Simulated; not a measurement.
Level of theory: DFT PBE, scalar-relativistic, plane waves, PAW. Settings: cutoff 420 eV, Γ-centred meshes spaced at most about 0.3 Å⁻¹ (2π included), Gaussian smearing. No spin polarisation.

All energies are static (0 K, no zero-point motion).

Compare these two cells of ScAlN2, each relaxed at this level.

A.

```
Sc Al N
1.0
     1.52766    0.88199    4.93611
    -1.52766    0.88199    4.93611
     0.00000   -1.76399    4.93611
Sc Al N
1 1 2
Direct
  0.00000 0.00000 0.00000
  0.50000 0.50000 0.50000
  0.24356 0.24356 0.24356
  0.75644 0.75644 0.75644
```

B.

```
Sc Al N
1.0
     3.05949    0.00000    0.00000
     0.00000    3.05949    0.00000
     0.00000    0.00000    4.34613
Sc Al N
1 1 2
Cartesian
  0.0000 0.0000 0.0000
  1.5297 1.5297 2.1731
  0.0000 0.0000 2.1731
  1.5297 1.5297 0.0000
```

Problem. Which arrangement of the elements on these sites is preferred, and by what margin?

Solution. A is lower, by 99 meV/atom. The two share one framework of sites and differ in which element sits where. A has Sc and Al ordered on rock salt sites, space group R-3m (No. 166), 10.0 Å³/atom and a gap of 0.80 eV on its mesh; B has Sc and Al ordered on rock salt sites, space group P4/mmm (No. 123), 10.2 Å³/atom and a gap of 0.75 eV. Counting N atoms around Al and Sc (those within 1.25 times the shortest such distance or 1.15 times the sum of covalent radii), A and B both have Sc 6, Al 6. In A, Sc has 6 N at 2.21 Å, 6 Al at 3.03 Å and 6 Sc at 3.06 Å; Al is surrounded by 6 N at 2.10 Å and 6 Sc at 3.03 Å; around N lie 3 Al at 2.10 Å and 3 Sc at 2.21 Å. In B, Sc has 6 N at 2.16–2.17 Å, 4 Sc at 3.06 Å and 8 Al at 3.07 Å; Al is surrounded by 6 N at 2.16–2.17 Å, 4 Al at 3.06 Å and 8 Sc at 3.07 Å; around N on its first site lie 4 Al at 2.16 Å and 2 Sc at 2.17 Å; 1 more site not described. Both come from invented guesses.

Kohn–Sham gaps at this level usually fall short of measured ones. Cells relaxed within their symmetry can be saddle points.
